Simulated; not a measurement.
CdI2-type IrP2

Method: PBE, scalar-relativistic; no spin polarisation; PAW, 420 eV, 12×12×8 k-mesh, Gaussian smearing of 0.05 eV; PAW files: the program's generated set soft_2.

```
Ir P
1.0
     3.31402    0.00000    0.00000
    -1.65701    2.87002    0.00000
     0.00000    0.00000    4.74610
Ir P
1 2
Direct
  0.00000 0.00000 0.00000
  0.33333 0.66667 0.31280
  0.66667 0.33333 0.68720
```

This is a trial structure made by placing the elements on a prototype's sites, so it needn't be the stable form.

The cell above was scaled in volume, and shape and atoms were relaxed at each volume within its symmetry. Energies are counted from the cell above.

Cell and atoms are those of this level's equilibrium.

```csv
V (Å³/atom),ΔE (meV/atom),P (GPa)
14.22,15.7,6.2
14.45,8.2,4.6
14.75,1.8,2.1
15.05,0.0,0.0
15.35,1.5,-1.5
15.65,5.8,-2.6
16.10,15.0,-4.1
16.55,28.7,-5.6
```

Task: Can a bulk modulus be trusted from these points?

Result: No. A third-order Birch–Murnaghan fit leaves a scatter of 0.22 meV/atom or an implausible B0′ (9.4): the points don't lie on one smooth branch, as happens when the electronic, magnetic or structural state changes along the curve, or when mesh and smearing noise in a metal outweighs the curvature.

These numbers lack spin–orbit coupling. The cell is a metal with an odd number of electrons, and spin polarisation wasn't tried.

Wall times with 3 atoms in the input, where recorded: PBE fixed-volume relaxation (7 runs), 12 to 20 s each; PBE single point, 22 s. They ran on 2 threads of Arm Neoverse V2. Launch command: `dft run input.yaml --threads 2 --pin off --max-ram 2662MiB --backend cpu --events-out ev --progress --plain --runs-dir out`. Each time covers all that its run computed. The hosts were shared, and the program was a development build.
